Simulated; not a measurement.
## Notes on PbCl₂

```
CELL_PARAMETERS angstrom
7.70242 0.00000 0.00000
0.00000 9.11789 0.00000
0.00000 0.00000 4.52253
ATOMIC_POSITIONS crystal
Cl 0.85760 0.07780 0.25000
Cl 0.14240 0.92220 0.75000
Cl 0.35760 0.42220 0.25000
Cl 0.64240 0.57780 0.75000
Cl 0.48070 0.83760 0.25000
Cl 0.51930 0.16240 0.75000
Cl 0.98070 0.66240 0.25000
Cl 0.01930 0.33760 0.75000
Pb 0.26570 0.08840 0.25000
Pb 0.73430 0.91160 0.75000
Pb 0.76570 0.41160 0.25000
Pb 0.23430 0.58840 0.75000
```

Single point with r2SCAN, no spin polarisation. Cutoff 500 eV, PAW datasets, 4×3×6 Γ-centred k mesh, methfessel-paxton filling (width 0.0777 eV).

- Charges: Bader charges in e: Pb +1.37, Cl -0.68. In the mean Pb gives up most and Cl takes most.
- Stress: The pressure is 0.3 GPa (compression positive), so with the atoms held at these fractions the cell is close to zero pressure.
- Band edges: Within 0.7 eV of the edges, the states project mainly on Cl p (86 %) below the gap and on Pb p (77 %) above it.
- Forces: The largest is on Cl6 (and as large on other atoms): 0.08 eV/Å, components (-0.02, -0.08, 0.00). It makes 50° with the line to a nearest neighbour, Pb10 at 2.82 Å.
- Formation energy: -1.40 eV an atom against the elements' usual phases (free molecules for gases, crystals otherwise, with no correction for O₂ or N₂), so it is bound against them; other compounds may still compete. Relaxing would lower it.
- Contacts: Cl–Pb at 2.82 Å: least valence density 0.26 e/Å³ and ELF 0.22 there. Both are smooth PAW fields, read partly inside the augmentation spheres.
- Electronic structure: The gap is 4.30 eV, indirect (the least direct gap found is 4.45 eV).

Origin: a known structure type with other elements, at an estimated volume, so it need not be a known compound. Caveats: no spin-orbit coupling, which can shift this gap by tenths of an eV.

Cost: the run behind this (12 atoms in its input) needed 3 min on one thread (processor not recorded). Command: `dft run input.yaml --threads 1 --pin off --max-ram 2560MiB --backend cpu --events-out ev --progress --plain --runs-dir out`. The program was a development build.
